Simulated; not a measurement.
**What DFT gives for GdAl3Pd2**

```
Gd Pd Al
1.0
     5.46302   -0.05990    0.10265
    -2.78339    4.80701   -0.03222
     0.07984    0.01716    4.15012
Gd Pd Al
1 2 3
Direct
  0.06243 0.93494 0.94409
  0.32773 0.66101 0.95337
  0.62850 0.33605 0.98752
  0.49836 0.97056 0.53112
  0.46866 0.43539 0.48657
  0.92859 0.45803 0.56507
```

The numbers come from plane-wave PAW DFT: PBE, no spin polarisation, 420 eV, 4×4×4 (shifted by 0, 0.5, 0 steps) k points, fermi-dirac occupations (width 0.1 eV). Nothing was relaxed.

Q: What does the stress say?

A: The pressure is 13.9 GPa (compression positive), so with the atoms held at these fractions the cell would first expand; the forces are large, so a full relaxation may end otherwise. The principal stresses 7.9, 11.7, 22.2 GPa differ, so its shape would change too.

Q: Metal or insulator?

A: It is a metal, with about 26 states/eV a cell as the mean within 0.25 eV of the Fermi level, mostly Gd f (90 %).

Q: Where is the largest force?

A: The largest is on Al6: 4.81 eV/Å, components (3.57, 0.68, -3.16). It makes 166° with the line to a nearest neighbour, Pd3 at 2.21 Å, pointing away from it.

Q: Give the Bader charges.

A: Bader charges in e: Gd +1.19, Al +1.08 to +1.20, Pd -2.60 to -1.95. In the mean Gd gives up most and Pd takes most.

Origin: a strained cell with displaced atoms, so it need not be a known compound. Caveats: no spin polarisation, so a magnetic state may lie lower; open f shell without moments; the k mesh is coarse if the cell is a metal; atoms or cell far from equilibrium.

Cost: the run behind this (6 atoms in its input) took 2.4 min (wall time) on one thread (processor not recorded). The program was a development build.
